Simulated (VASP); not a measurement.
# LiF: G0W0, by functional

LiF, Fm-3m (no. 225), 2 atoms in the cell.

| Functional | Quasiparticle gap on the mesh (eV) | Gap of the starting point on the mesh (eV) | Quasiparticle gap at the zone centre (eV) | Starting gap at the zone centre (eV) | Correction of the gap between the band edges on the mesh (eV) |
|---|---|---|---|---|---|
| LDA | 13.49 | 8.81 | 13.49 | 8.81 | 4.67 |
| PBE | 13.53 | 9.04 | 13.53 | 9.04 | 4.48 |
| PBEsol | 13.51 | 8.89 | 13.51 | 8.89 | 4.62 |
| r2SCAN | 14.00 | 10.01 | 14.00 | 10.01 | 3.99 |
| HSE06 | 14.45 | 11.37 | 14.45 | 11.37 | 3.09 |
| PBE0 | 14.71 | 12.12 | 14.71 | 12.12 | 2.59 |
| B3LYP | 14.49 | 11.68 | 14.49 | 11.68 | 2.82 |
| RPBE | 13.56 | 9.28 | 13.56 | 9.28 | 4.28 |

Limits: the gaps are those between levels on the mesh, so a band edge that lies off it isn't seen.

## Input of the first row

INCAR.step1:
```
PREC = Accurate
ENCUT = 600
ISMEAR = 0
SIGMA = 0.05
LASPH = True
LREAL = False
GGA = CA
ALGO = Normal
EDIFF = 1E-8
NELM = 150
LWAVE = True
LCHARG = False
KPAR = 4
```

INCAR.step2, as INCAR.step1 but for:
```
- ALGO = Normal
- NELM = 150
+ ALGO = Exact
+ NELM = 1
+ ISTART = 1
+ NBANDS = 108
+ LOPTICS = True
```

INCAR.step3:
```
PREC = Accurate
ENCUT = 600
ISMEAR = 0
SIGMA = 0.05
LASPH = True
LREAL = False
GGA = CA
ALGO = EVGW0
NBANDS = 108
NBANDSGW = 8
ENCUTGW = 200
NOMEGA = 96
PRECFOCK = Fast
ISTART = 1
LWAVE = False
LCHARG = False
NELMGW = 1
OMEGAMAX = 20
KPAR = 4
```

KPOINTS:
```
k-points
0
Gamma
  4 4 4
```

POSCAR:
```
LiF
1.0
    0.0000000000      2.0140000000      2.0140000000
    2.0140000000      0.0000000000      2.0140000000
    2.0140000000      2.0140000000      0.0000000000
F Li
1 1
Direct
    0.5000000000      0.5000000000      0.5000000000
    0.0000000000      0.0000000000      0.0000000000
```

Commands (each step's output is kept before the next begins):
```
cat potpaw_LDA.64/F_GW/POTCAR potpaw_LDA.64/Li_GW/POTCAR > POTCAR
cp INCAR.step1 INCAR
mpirun -np 4 vasp_std > vasp.out
cp INCAR.step2 INCAR
mpirun -np 4 vasp_std > vasp.out
cp INCAR.step3 INCAR
mpirun -np 4 vasp_std > vasp.out
```

Changes of the last row against the first:
```
(all steps)
- GGA = CA
+ GGA = RP
- cat potpaw_LDA.64/F_GW/POTCAR potpaw_LDA.64/Li_GW/POTCAR > POTCAR
+ cat potpaw_PBE.64/F_GW/POTCAR potpaw_PBE.64/Li_GW/POTCAR > POTCAR
```

VASP 6.6.1 took 6.2 s on 4 cores (Intel Xeon 6975P-C (Granite Rapids)), a shared host.
